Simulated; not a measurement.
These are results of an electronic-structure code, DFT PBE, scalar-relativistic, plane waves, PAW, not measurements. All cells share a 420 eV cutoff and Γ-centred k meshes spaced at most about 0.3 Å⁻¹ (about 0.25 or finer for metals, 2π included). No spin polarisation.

Temperature and zero-point effects are left out.

Task: Order these relaxed structures of WF by energy, lowest first, with the energy over the lowest of them.
1.

Space group Cmcm (No. 63). a = 10.034 Å, b = 4.516 Å, c = 4.672 Å, α = 90.00°, β = 90.00°, γ = 90.00°
```
atom  site  symmetry       x       y       z
   W    8g       ..m  0.3241  0.1682  0.2500
   F    8f       m.. 0.0000  0.2501  0.9896
```

2.

Space group P6_3/mmc (No. 194). a = 2.807 Å, b = 2.807 Å, c = 17.851 Å, α = 90.00°, β = 90.00°, γ = 120.00°
```json
{"atom": "W", "site": "4f", "symmetry": "3m.", "x": "0.3333", "y": "0.6667", "z": "0.1767"}
{"atom": "F", "site": "4f", "symmetry": "3m.", "x": "0.3333", "y": "0.6667", "z": "0.5913"}
```

Result: 1 (0 meV/atom), 2 (44 meV/atom). Counting F atoms around W (those within 1.25 times the shortest such distance or 1.15 times the sum of covalent radii): cell 1 has W 2; cell 2 has W 3. Both come from invented guesses.

Weakly bound directions are ill-defined at this level, which has no dispersion term (P6_3/mmc), and this can change margins and order among such cells. These runs have no spin–orbit coupling, which can matter for W. A magnetic state wasn't ruled out in cells without spin, among them Cmcm, P6_3/mmc. Cells relaxed within their symmetry can be saddle points. Some candidate types were left out of the draw beforehand, so a known form may be missing.
